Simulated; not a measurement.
All numbers below come from an electronic-structure code, DFT PBE, scalar-relativistic, plane waves, PAW. All cells share a 420 eV cutoff and Γ-centred k meshes spaced at most about 0.3 Å⁻¹ (about 0.25 or finer for metals, 2π included). No spin polarisation.

These are static total energies at zero pressure.

Compare these two cells of MgBe₃S, each relaxed at this level.

A. Space group Pm-3m (No. 221), cubic, a = 4.178 Å. Mg has 12 Be at 2.95 Å; Be is surrounded by 2 S at 2.09 Å, 4 Mg at 2.95 Å and 8 Be at 2.95 Å; around S lie 6 Be at 2.09 Å.

B. Space group P4mm (No. 99), tetragonal, a = 3.970 Å, c = 6.488 Å. Around Mg lie 1 Be at 2.26 Å, 1 S at 2.30 Å and 4 Be at 2.75 Å; Be on a site of symmetry 2mm is surrounded by 2 Be at 2.02 Å and 2 Mg at 2.75 Å; Be on a site of symmetry 4mm has 1 S at 1.92 Å, 4 Be at 2.02 Å and 1 Mg at 2.26 Å; S is surrounded by 1 Be at 1.92 Å and 1 Mg at 2.30 Å.

**Question.** Which form is favoured at zero pressure, and by what margin per atom?

**Answer.** B is lower, by 95 meV/atom. A has the antiperovskite type, space group Pm-3m (No. 221), 14.6 Å³/atom and no gap on its mesh; B has space group P4mm (No. 99), 20.5 Å³/atom and no gap. Counting Be or Mg atoms around S (for each partner element, those within 1.25 times its shortest distance or 1.15 times the sum of covalent radii, where it is the nearest in units of that sum or under 1.3), A has S 6 and B has S 2. The lower one is the more open, so pressure narrows the difference. Even the lower one lies +0.56 eV/atom against the reference forms of the elements (uncorrected), so neither is stable at this level. Both come from invented guesses. The lowest form computed isn't among them: it has space group P31m (No. 157), 16.2 Å³/atom and lies 0.52 eV/atom below the best shown.

Cells relaxed within their symmetry can be saddle points. Some structure types and database cells were kept out of the candidates from the start, so a known form may be missing.
